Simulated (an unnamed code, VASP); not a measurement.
## MgO: VASP beside the unnamed code

```
Mg O
1.0
     3.29452    0.00000    0.00000
    -1.64726    2.85314    0.00000
     0.00000    0.00000   28.00000
Mg O
1 1
Direct
  0.33333 0.66667 0.50000
  0.66667 0.33333 0.50000
```

The cell was built by a generator and needn't be a form met in nature.

Alike in both runs: functional PBE; dispersion D3(BJ); k mesh 9 × 9 × 1; occupations gaussian, width 0.02 eV; no spin polarisation.

The unnamed code relaxed the structure, and its values are those at the end. VASP's run is a single point on that final structure, the one shown.

|  | VASP | unnamed code |
| --- | --- | --- |
| version | VASP 6.6.1 | unnamed code |
| potentials or method | VASP PAW PBE potentials, release 64 (Mg, O) | scalar-relativistic, plane waves, PAW |
| plane-wave cutoff (eV) | 520 | 420 |
| valence electrons in the cell | 8 | 16 |

The unnamed code gave:

* gap on the k mesh at the Fermi level (eV): 3.40
* least direct gap on the mesh (eV): 3.72

What did VASP give for the same quantities?

gap on the k mesh at the Fermi level (eV): 3.38; least direct gap on the mesh (eV): 3.71.

The two sets of potentials don't hold the same shells in valence. The unnamed code warned: «structure_snapped_to_symmetry».

Expect the measured gap to be larger: semilocal functionals such as PBE lack the derivative discontinuity.
